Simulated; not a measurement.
AlN built on the h-MgO prototype at its r2SCAN geometry, run in a plane-wave code at 4 levels of theory. The cell comes from a prototype generator: it can be a known phase or a hypothetical one. Spin polarisation is off.

The LDA input:
```yaml
crystal:
  lattice:
    - [3.2923469533, 0.0, 0.0]
    - [-1.6461734767, 2.8512560996, 0.0]
    - [0.0, 0.0, 4.1369585597]
  atoms:
    - { symbol: Al, position: [0.3333333333, 0.6666666667, 0.25] }
    - { symbol: Al, position: [0.6666666667, 0.3333333333, 0.75] }
    - { symbol: "N", position: [0.6666666667, 0.3333333333, 0.25] }
    - { symbol: "N", position: [0.3333333333, 0.6666666667, 0.75] }
kpoints:
  mp_grid: { grid: [12, 12, 6] }
  band_path:
    path:
      - [0.0, 0.0, 0.0]
      - [0.5, 0.0, 0.0]
      - [0.3333333333, 0.3333333333, 0.0]
      - [0.0, 0.0, 0.5]
      - [0.5, 0.0, 0.5]
      - [0.3333333333, 0.3333333333, 0.5]
    npoints: 1
hamiltonian:
  xc: lda
scf:
  occupations: { method: fixed }
  n_extra_bands: 5
output:
  forces: true
  stress: true
  eigenvalues: true
```

Main results, then, where recorded, the levels near the gap in eV from the Fermi energy (columns number the bands from 0), one row a point of the path (Γ, M, K, A, L, H):
```
Crystal: 4 atoms, lattice volume = 38.835 Å³
Symmetry: 24 space group operations
Space group: P63/mmc (ITA 194)
```
```
Basis set: ecut = 420 eV, 745 PW (Γ)
k-points: 76 of 864
SCF converged after 6 iterations
Free energy (F): -1779.344584 eV
Fermi energy:    8.976008 eV
--- Stress (GPa, compression-positive) ---
       -3.987705       0.000000       0.000000
        0.000000      -3.987705       0.000000
        0.000000       0.000000      -4.032991
  P = ⅓ Tr σ = -4.0028 GPa (-40.028 kbar)
```
```tsv
band_3	band_4	band_5	band_6	band_7	band_8	band_9	band_10
-3.336	-3.336	-1.619	-1.619	0.000	3.472	4.447	8.179
-4.827	-4.573	-4.297	-2.962	-1.428	3.798	7.178	7.274
-4.521	-4.521	-3.842	-3.842	-2.518	5.091	6.077	8.905
-3.710	-2.519	-2.519	-2.519	-2.519	5.740	5.740	8.359
-7.389	-3.297	-3.297	-1.766	-1.766	5.071	5.071	9.416
-6.978	-5.246	-5.246	-0.812	-0.812	6.822	6.822	8.216
```

LDA gives a direct gap of 3.47 eV at Γ.

HSE06. Against the first input these blocks differ (the band path and keys that only write files left aside):
```yaml
kpoints:
  mp_grid: { grid: [6, 6, 4] }
hamiltonian:
  xc: hse06
```

```
Basis set: ecut = 420 eV, 745 PW (Γ)
k-points: 21 of 144
Exchange kernel: α = 0.2500, screened, ω = 0.2079 Å⁻¹, Wigner–Seitz truncation, v(0) = 1042.0750 eV·Å³, q-mesh 6×6×4
hybrid outer 1: dexx = +5.408e-3 eV, tail = 6.00e-6 eV
hybrid outer 2: dexx = +5.400e-8 eV, tail = 1.43e-8 eV, Δε = 8.75e-4 eV
hybrid SCF converged: 2 outer / 10 inner (+2 warm-up)
Free energy (F): -1848.995330 eV
Fermi energy:    8.444739 eV
--- Stress (GPa, compression-positive) ---
       -0.711505       0.000000       0.000000
        0.000000      -0.711505       0.000000
        0.000000       0.000000      -0.685166
  P = ⅓ Tr σ = -0.7027 GPa (-7.027 kbar)
```
```tsv
band_3	band_4	band_5	band_6	band_7	band_8	band_9	band_10
-3.603	-3.603	-1.742	-1.742	0.000	4.739	5.997	9.876
-5.220	-4.938	-4.616	-3.161	-1.536	5.229	8.623	8.888
-4.846	-4.846	-4.147	-4.147	-2.711	6.421	7.597	10.781
-4.041	-2.721	-2.721	-2.721	-2.721	7.214	7.214	10.006
-7.930	-3.549	-3.549	-1.878	-1.878	6.484	6.484	11.146
-7.486	-5.600	-5.600	-0.880	-0.880	8.382	8.382	9.830
```

The HSE06 gap is direct at Γ: 4.74 eV. At this geometry HSE06 finds -0.7 GPa, compression counted positive: its own equilibrium volume is smaller. The stress of a hybrid is loosely converged here.

DDH-PBE0. Against the first input these blocks differ (the band path and keys that only write files left aside):
```yaml
crystal:
  host: atoms
kpoints:
  mp_grid: { grid: [6, 6, 4] }
hamiltonian:
  xc:
    exchange: pbe
    correlation: pbe
    exx: { coeff: inverse_dielectric }
```

```
ε∞ on k-mesh 6×6×4 of a primitive cell: xx 4.4635, yy 4.4635, zz 4.9061; 3/Tr ε∞, of that cell with its empty space = 0.2168725978990506
Basis set: ecut = 420 eV, 745 PW (Γ)
k-points: 21 of 144
hybrid outer 1: dexx = +5.006e-3 eV, tail = 4.74e-6 eV
hybrid outer 2: dexx = +4.398e-8 eV, tail = 2.19e-8 eV, Δε = 9.59e-4 eV
hybrid SCF converged: 2 outer / 9 inner (+2 warm-up)
Free energy (F): -1849.263162 eV
Fermi energy:    8.229392 eV
--- Stress (GPa, compression-positive) ---
       -0.015815       0.000000       0.000000
        0.000000      -0.015815       0.000000
        0.000000       0.000000       0.135067
  P = ⅓ Tr σ = 0.0345 GPa (0.345 kbar)
```
```tsv
band_3	band_4	band_5	band_6	band_7	band_8	band_9	band_10
-3.582	-3.582	-1.732	-1.732	0.000	5.190	6.458	10.341
-5.194	-4.909	-4.602	-3.155	-1.530	5.703	9.098	9.341
-4.833	-4.833	-4.129	-4.129	-2.700	6.897	8.069	11.222
-4.030	-2.707	-2.707	-2.707	-2.707	7.677	7.677	10.472
-7.896	-3.534	-3.534	-1.875	-1.875	6.955	6.955	11.600
-7.453	-5.587	-5.587	-0.876	-0.876	8.851	8.851	10.284
```

DDH-PBE0 gives a direct gap of 5.19 eV at Γ. The mean stress, 0.0 GPa, is small, and the program warns that its thresholds are loose for a hybrid's stress.

PBE0. Against the first input these blocks differ (the band path and keys that only write files left aside):
```yaml
kpoints:
  mp_grid: { grid: [6, 6, 4] }
hamiltonian:
  xc: pbe0
```

```
Basis set: ecut = 420 eV, 745 PW (Γ)
k-points: 21 of 144
hybrid outer 1: dexx = +7.536e-3 eV, tail = 8.54e-6 eV
hybrid outer 2: dexx = +1.018e-7 eV, tail = 7.59e-9 eV, Δε = 1.24e-3 eV
hybrid SCF converged: 2 outer / 10 inner (+2 warm-up)
Free energy (F): -1849.458916 eV
Fermi energy:    8.065662 eV
--- Stress (GPa, compression-positive) ---
       -0.801984       0.000000       0.000000
        0.000000      -0.801984       0.000000
        0.000000       0.000000      -0.643108
  P = ⅓ Tr σ = -0.7490 GPa (-7.490 kbar)
```
```tsv
band_3	band_4	band_5	band_6	band_7	band_8	band_9	band_10
-3.619	-3.619	-1.749	-1.749	0.000	5.462	6.746	10.645
-5.251	-4.961	-4.648	-3.186	-1.545	5.973	9.376	9.648
-4.879	-4.879	-4.174	-4.174	-2.729	7.158	8.357	11.555
-4.071	-2.735	-2.735	-2.735	-2.735	7.964	7.964	10.771
-7.976	-3.570	-3.570	-1.892	-1.892	7.230	7.230	11.913
-7.528	-5.643	-5.643	-0.886	-0.886	9.144	9.144	10.591
```

PBE0 gives a direct gap of 5.46 eV at Γ. At this geometry PBE0 finds -0.7 GPa, compression counted positive: its own equilibrium volume is smaller. The stress of a hybrid is loosely converged here.

The hybrids run on coarser meshes, which limits their stresses and small splittings of levels.

Totals of different functionals can't be compared.

The meshes of the hybrids are coarse, so their gaps aren't converged to the digits shown.

Run times: 8 timed runs behind this (inputs of 4 atoms) took 2.7 to 80 s of wall time each (median 37 s), on 2 threads of Arm Neoverse N1. Of these: LDA single point, 2.7 s; PBE band structure, 3.5 s; PBE relaxation, 17 s; r2SCAN relaxation, 25 s; PBE0 single point, 49 s; HSE06 single point, 49 s. Launch command: `dft run input.yaml --threads 2 --pin off --max-ram 2211MiB --backend cpu --events-out ev --progress --plain --runs-dir out`. Each time covers all that its run computed. The machines were shared, so the times are rough. The program was a development build.
